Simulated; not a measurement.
Computed with DFT PBE, scalar-relativistic, plane waves, PAW. Settings: cutoff 420 eV, Γ-centred meshes spaced at most about 0.3 Å⁻¹, and about 0.25 Å⁻¹ or finer for metals (2π included), Gaussian smearing. No spin polarisation.

Each guess is relaxed in cell and atoms at zero pressure, on a coarse mesh first where it starts far from rest and then on a converged one. The steps can't lower the symmetry of the start, but it can rise. Energies are static (0 K, no zero-point motion).

Two unrelaxed guesses for ScAl2As3:

A.

```cif
data_structure
_symmetry_space_group_name_H-M 'R-3m:H'
_symmetry_Int_Tables_number 166
_cell_length_a 5.7628
_cell_length_b 5.7628
_cell_length_c 12.7089
_cell_angle_alpha 90.000
_cell_angle_beta 90.000
_cell_angle_gamma 120.000
_cell_volume 365.52
loop_
_atom_site_label
_atom_site_type_symbol
_atom_site_symmetry_multiplicity
_atom_site_Wyckoff_symbol
_atom_site_fract_x
_atom_site_fract_y
_atom_site_fract_z
_atom_site_occupancy
Sc1 Sc 3 b 0.33333 0.66667 0.16667 1
Al1 Al 6 c 0.33333 0.66667 0.53872 1
As1 As 9 e 0.16667 0.33333 0.33333 1
```

B.

```cif
data_structure
_symmetry_space_group_name_H-M 'P-3m1'
_symmetry_Int_Tables_number 164
_cell_length_a 5.7759
_cell_length_b 5.7759
_cell_length_c 4.7350
_cell_angle_alpha 90.000
_cell_angle_beta 90.000
_cell_angle_gamma 120.000
_cell_volume 136.80
loop_
_atom_site_label
_atom_site_type_symbol
_atom_site_symmetry_multiplicity
_atom_site_Wyckoff_symbol
_atom_site_fract_x
_atom_site_fract_y
_atom_site_fract_z
_atom_site_occupancy
Sc1 Sc 1 b 0.00000 0.00000 0.50000 1
Al1 Al 2 d 0.33333 0.66667 0.72354 1
As1 As 3 e 0.00000 0.50000 0.00000 1
```

Problem. Do they relax into the same structure? If not, which is lower?

Solution. No. A ends lower, by 243 meV/atom. A: R-3m at 20.3 Å³/atom → R-3m at 20.2 Å³/atom; B: P-3m1 at 22.8 Å³/atom → P6/mmm at 20.5 Å³/atom. Counting As atoms around Al and Sc (those within 1.25 times the shortest such distance or 1.15 times the sum of covalent radii; the shortest distance is added where it is long for a bond), the end of A has Sc 6, Al 9 from 3.1 Å and the end of B has Sc 12 from 3.6 Å, Al 6. End of A. Conventional cell: a = 5.880 Å, c = 12.138 Å. Sc has 6 As at 2.64 Å and 6 Al at 3.44 Å; Al is surrounded by 1 Al at 2.95 Å, 3 As at 3.08 Å, 6 As at 3.29 Å, 3 Sc at 3.44 Å and 3 Al at 3.57 Å; As is surrounded by 2 Sc at 2.64 Å, 4 As at 2.94 Å, 2 Al at 3.08 Å and 4 Al at 3.29 Å. End of B. Conventional cell: a = 5.589 Å, c = 4.552 Å. Sc has 6 Al at 3.23 Å and 12 As at 3.60 Å; Al is surrounded by 6 As at 2.79 Å, 3 Al at 3.23 Å and 3 Sc at 3.23 Å; As is surrounded by 4 Al at 2.79 Å, 4 As at 2.79 Å and 4 Sc at 3.60 Å.

Ends held by symmetry can be saddle points. Neither end is the lowest form computed: that has space group P3m1 (No. 156) and lies 0.52 eV/atom below the better end. Some candidate types were left out of the draw beforehand, so a known form may be missing.
